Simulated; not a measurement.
An added N started as a split pair with a Zn atom in zincblende ZnS, 65 atoms, charge 0

All numbers come from an electronic-structure code (PAW, plane waves, no spin–orbit coupling) at the single k point (¼, ¼, ¼) without its symmetry partners. The atoms were relaxed with PBEsol in a fixed cell; other functionals are single points on those atoms unless said otherwise. The valence top and gap of the host come from its small cell on a dense mesh, with the band extrema sought between the mesh points, lined up by the mean potential, PBEsol gap 2.09 eV, HSE06 gap 3.46 eV, r²SCAN gap 2.79 eV.

Cell: a = 10.713 Å, b = 10.713 Å, c = 10.713 Å, α = 90.00°, β = 90.00°, γ = 90.00°.

Nearest atoms after relaxation, from the placed atom (for vacancies from the middle of the vacant sites): S at 1.65 Å, Zn at 1.93 Å, Zn at 1.96 Å, Zn at 3.22 Å, Zn at 3.22 Å, S at 3.32 Å, S at 3.33 Å, S at 3.33 Å.

Chemical potentials μ are those of reference phases of the elements at zero temperature by the same functional (the usual solids, diamond for C, grey Sn, and the molecules H2, N2, O2, F2, Cl2, Br2 and S8).

| functional | E(defect) − E(host) − Σ nμ + q·E_VBM (eV) | monopole (eV) | alignment (eV) | formation energy at E_F = VBM (eV) | moment (μB) | wall time, shared host |
| --- | --- | --- | --- | --- | --- | --- |
| PBEsol | 3.57 | 0.00 | 0.00 | 3.57 | 1.0 | 11 s on NVIDIA GB200 (relaxation) |
| HSE06 | 4.15 | 0.00 | 0.00 | 4.15 | 1.0 | 48 s on NVIDIA GB200 |
| r²SCAN | 3.86 | 0.00 | 0.00 | 3.86 | 1.0 | 6.2 s on NVIDIA GB200 |

HSE06 one-electron levels near the gap (the ten most localised at most), from the host's valence top:

```
level (eV)  spin  filling  atoms sharing it  element of the atom with most weight
     -0.19    up     1.00              46.2                                spread
     -0.14    up     1.00              46.4                                spread
     -0.13  down     1.00              46.5                                spread
     -0.13  down     1.00              47.2                                spread
      0.20    up     1.00               9.0                                     N
      0.58    up     1.00               4.0                                     S
      0.74  down     1.00               4.2                                     S
      2.62  down     0.00               3.2                                     N
```

r²SCAN one-electron levels near the gap (the ten most localised at most), from the host's valence top:

```csv
level (eV),spin,filling,atoms sharing it,element of the atom with most weight
-0.16,up,1.00,48.6,spread
-0.12,up,1.00,49.0,spread
-0.12,down,1.00,49.1,spread
-0.12,down,1.00,49.5,spread
0.26,up,1.00,8.1,N
0.65,up,1.00,4.2,S
0.81,down,1.00,4.3,S
1.80,down,0.00,3.3,N
```

All elements are taken at their own reference at once; growth conditions shift these energies, within the limits that competing phases set.

One k point and a cell of this size can leave errors of several tenths of an eV in such numbers.
